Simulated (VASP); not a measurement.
# Al: relaxation of the cell

Al, Im-3m (no. 229), 1 atom in the cell. LDA; PAW potentials Al (LDA set).

The cell is changed on purpose: volume scaled by 0.95.

What the run is for: cell; Relaxation passes: 3.

## Input

INCAR.step1:
```
ALGO = Normal ; EDIFF = 1E-7
EDIFFG = -0.002 ; ENCUT = 620
GGA = CA ; GGA_COMPAT = F
IBRION = 2 ; ISIF = 3
ISMEAR = -1 ; LASPH = T
LCHARG = F ; LREAL = F
LWAVE = F ; NELM = 120
NELMIN = 4 ; NSW = 80
POTIM = 0.5 ; PREC = Accurate
SIGMA = 0.02
```

INCAR.step4, as INCAR.step1 but for:
```
- EDIFFG = -0.002
- IBRION = 2
- ISIF = 3
- NELMIN = 4
- NSW = 80
- POTIM = 0.5
+ ISIF = 2
```

KPOINTS:
```
Automatic mesh
0
Gamma
  16 16 16
  0 0 0
```

POSCAR.step1:
```
Al
1.0
   -1.5642436705      1.5642436705      1.5642436705
    1.5642436705     -1.5642436705      1.5642436705
    1.5642436705      1.5642436705     -1.5642436705
Al
1
Direct
    0.0000000000      0.0000000000      0.0000000000
```

Commands (each step's output is kept before the next begins):
```
cat potpaw_LDA.64/Al/POTCAR > POTCAR
cp INCAR.step1 INCAR
cp POSCAR.step1 POSCAR
mpirun -np 1 vasp_std > vasp.out
cp CONTCAR POSCAR
mpirun -np 1 vasp_std > vasp.out
cp CONTCAR POSCAR
mpirun -np 1 vasp_std > vasp.out
cp CONTCAR POSCAR
cp INCAR.step4 INCAR
mpirun -np 1 vasp_std > vasp.out
```

## Result

- Volume (A^3): 16.220
- Pressure left (GPa): 0.00
- Ionic steps: 5
- SCF steps in all: 48

Ionic steps (each pass sets up its plane waves anew for its first cell):

| Pass | Step | Energy (eV) | Volume (A^3/atom) | Pressure (GPa) | SCF steps |
|---|---|---|---|---|---|
| 1 | 1 | -4.07297 | 15.3099 | 4.86 | 10 |
| 1 | 2 | -4.08594 | 16.3631 | -0.65 | 6 |
| 1 | 3 | -4.08623 | 16.2196 | -0.00 | 5 |
| 2 | 4 | -4.08626 | 16.2196 | -0.00 | 9 |
| 3 | 5 | -4.08626 | 16.2196 | -0.00 | 9 |

The volume after each pass is 16.2196, 16.2196, 16.2196 A^3/atom.

VASP 6.6.1 took 93 s on 1 core (AMD EPYC 7R43 (Zen 3)), a shared host.
